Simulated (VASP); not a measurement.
A run of VASP 6.6.1 is set up as follows.

POSCAR

```
CdTe3
1.0
    6.0448697300     -0.0419249800     -0.0120314300
   -0.0419249800      5.9410973000     -0.0762451000
   -0.0120314300     -0.0762451000      5.9822397900
Cd Te
1 3
Direct
    0.9403000000      0.0057360000      0.9682970000
    0.4635290000      0.9906900000      0.5147890000
    0.0070290000      0.5278210000      0.5335050000
    0.5216330000      0.5091430000      0.9694100000
```

The input INCAR.step1:

```
ALGO     = Normal         # electronic algorithm
EDIFF    = 1E-4           # SCF threshold, eV
ENCUT    = 520            # plane-wave cutoff, eV
GGA      = PE             # functional
ISMEAR   = -5             # smearing method
LASPH    = T              # aspherical terms in the spheres
LCHARG   = F              # write CHGCAR
LREAL    = F              # projectors in reciprocal space
LWAVE    = T              # write WAVECAR
NBANDS   = 23             # bands
NELM     = 100            # most SCF steps
PREC     = Accurate       # precision mode
SIGMA    = 0.1            # smearing width, eV
```

The input INCAR.step2:

```
ALGO     = Normal         # electronic algorithm
EDIFF    = 1E-6           # SCF threshold, eV
ENCUT    = 520            # plane-wave cutoff, eV
ISIF     = 2              # what is computed and relaxed
ISMEAR   = -1             # smearing method
ISTART   = 1            
LASPH    = T              # aspherical terms in the spheres
LCHARG   = F              # write CHGCAR
LMIXTAU  = T            
LORBIT   = 11             # projections on sites
LREAL    = F              # projectors in reciprocal space
LWAVE    = F              # write WAVECAR
METAGGA  = R2SCAN         # meta-GGA
NBANDS   = 23             # bands
NELM     = 100            # most SCF steps
PREC     = Accurate       # precision mode
SIGMA    = 0.1            # smearing width, eV
```

KPOINTS

```
Automatic mesh
0
Gamma
  3 3 3
  0 0.5 0.5
```

Potentials or basis: VASP PAW PBE potentials, release 64 (Cd, Te).

Command:

```bash
$ cat potpaw_PBE.64/Cd/POTCAR potpaw_PBE.64/Te/POTCAR > POTCAR
$ cp INCAR.step1 INCAR
$ mpirun -np 1 vasp_std > vasp.out
$ cp INCAR.step2 INCAR
$ mpirun -np 1 vasp_std > vasp.out
```

Problem. Estimate the largest force.

Solution. 0.679 eV/Å.

Problem. What does it give for the band gap on the k mesh?

Solution. None (metal or under the smearing width).

Problem. Estimate the pressure.

Solution. -5.8 GPa.

Stress tensor (GPa, compression positive):
```
-5.99 -0.39  0.12
-0.39 -6.12 -0.26
 0.12 -0.26 -5.42
```

Caveat: the PAW data sets were made with another functional, which shifts forces and pressure a little; tetrahedron occupations give inexact forces and stress in metals. Spin-orbit coupling is left out, which matters for the levels of Te.

Time and hardware: the r2SCAN single point behind this (4 atoms in its input) took 2.2 min (wall time) on one MPI rank of Intel Xeon 6975P-C (Granite Rapids). The host was shared with other jobs, which can slow a run.
